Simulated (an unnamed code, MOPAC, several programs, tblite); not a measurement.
Energy against volume for Cd2SeO as one 4-atom ordering (R-3m) on the rocksalt lattice, at fixed shape and fractional coordinates, computed by several methods (PBE and r2SCAN, where shown, with plane waves in the unnamed code); the cell shown is that of r2SCAN. With free coordinates or axes held, a curve is too stiff, and on another method's shape its minimum isn't the method's own volume. It is trigonal, R-3m (No. 166); a = 3.682 Å, c = 18.031 Å in the conventional setting, 17.64 Å³ an atom. O is surrounded by 6 Cd at 2.46 Å; Se is surrounded by 6 Cd at 2.77 Å; Cd is surrounded by 3 O at 2.46 Å and 3 Se at 2.77 Å. The cell comes from a prototype generator: it can be a known phase or a hypothetical one. Spin polarisation is off. Energies count from each curve's lowest point; fits are third-order Birch-Murnaghan.

```
CELL_PARAMETERS angstrom
1.84076 1.06276 6.01048
-1.84076 1.06276 6.01048
0.00000 -2.12552 6.01048
ATOMIC_POSITIONS crystal
O 0.00000 0.00000 0.00000
Se 0.50000 0.50000 0.50000
Cd 0.26474 0.26474 0.26474
Cd 0.73526 0.73526 0.73526
```

PM7 (MOPAC), on the shape of the cell shown, as a cluster of 108 atoms at the zone centre:

| V (Å³/atom) | E (meV/atom) |
| --- | --- |
| 15.521 | 797.26 |
| 16.579 | 388.80 |
| 17.637 | 151.09 |
| 18.696 | 31.42 |
| 19.754 | 0.00 |

The lowest point is an end point, so the minimum isn't bracketed.

light PBE (260 eV, its own mesh), on the shape of the cell shown:
```csv
V (Å³/atom),E (meV/atom)
16.226,85.79
16.932,59.05
17.637,11.44
18.343,28.59
19.048,0.00
19.754,39.85
```
The points scatter about a smooth fit, as a low cutoff and a light mesh can make them, so no fit is quoted.

GFN1-xTB (tblite), on the shape of the cell shown, as a cluster of 108 atoms at the zone centre:
```
V (Å³/atom)  E (meV/atom)
     15.521        270.73
     16.579        143.15
     17.637         62.49
     18.696         17.52
     19.754          0.00
```
The lowest point is an end point, so the minimum isn't bracketed.

GFN2-xTB (tblite), on the shape of the cell shown, as a cluster of 108 atoms at the zone centre:
```csv
V (Å³/atom),E (meV/atom)
15.521,81.99
16.579,35.46
17.637,9.60
18.696,0.00
19.754,6.41
```
The fit gives a pressure derivative B′ of 1.8, outside the usual 2 to 7: a trait of the method or a rough curve, so no modulus is quoted.

Q: PBE, on the shape of its own relaxed cell, gives
```
V (Å³/atom)  E (meV/atom)
     17.140         19.70
     17.687          4.77
     18.234          0.00
     18.781          3.83
     19.328         14.87
```
What equilibrium volume and bulk modulus follow?

A: V₀ = 18.25 Å³ an atom and B₀ = 83 GPa.

Wall times, where recorded: PBE single point in the unnamed code (11 runs, 4 atoms), 0.62 to 2.1 s each on 2 threads. They ran on Arm Neoverse V2. The hosts were shared with other jobs. The unnamed code was a development build.
